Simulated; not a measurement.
## Single point on O

This is elemental O built from a small cell holding one bonded unit and then distorted.

Level of theory: PBE (all-electron LAPW, scalar relativity, no spin–orbit coupling, point nucleus). Occupations are Fermi–Dirac at 0.15 eV on a coarse k-mesh, 2×2×2 (half-step shift); the results hold for that mesh. In metals such a mesh can move stress, forces and moments by their own size. The run is spin-unpolarised. Loosely bonded atoms or small units may carry spin, which this run forbids.

Lattice in Å, fractional positions:
```yaml
crystal:
  lattice:
    - [-0.00337, 2.40596, 2.51487]
    - [2.40708, 0.09858, 2.41292]
    - [2.51346, 2.41038, -0.00780]
  atoms:
    - { symbol: O, position: [0.03949, 0.30708, 0.04391] }
    - { symbol: O, position: [0.79331, 0.50278, 0.79251] }
```

Question: Give the forces on the atoms and the pressure.

Answer: 
```csv
atom,Fx (eV/Å),Fy (eV/Å),Fz (eV/Å)
O1,-0.718,1.347,-0.709
O2,0.718,-1.347,0.709
```

Stress xx yy zz yz xz xy in GPa, positive in compression: -2.06 12.87 -2.27 3.02 -0.77 2.96.

- Pressure: 2.85 GPa
- Largest force: 1.683 eV/Å

Question: Repeat with PBE (spin-polarised). Spin-polarised from the start moments 2, 2 μB (atoms as listed), with no search for lower states.

Answer: Compared with PBE without spin, the pressure rises by 5.13 GPa to 7.98 GPa, and the forces move by 1.252 eV/Å (r.m.s. over the atoms). The free energy falls by 199.8 meV an atom. The total moment is 1.99 μB and the absolute moment is 2.02 μB.

| atom | Fx (eV/Å) | Fy (eV/Å) | Fz (eV/Å) |
| --- | --- | --- | --- |
| O1 | 0.163 | 1.107 | 0.149 |
| O2 | -0.163 | -1.107 | -0.149 |
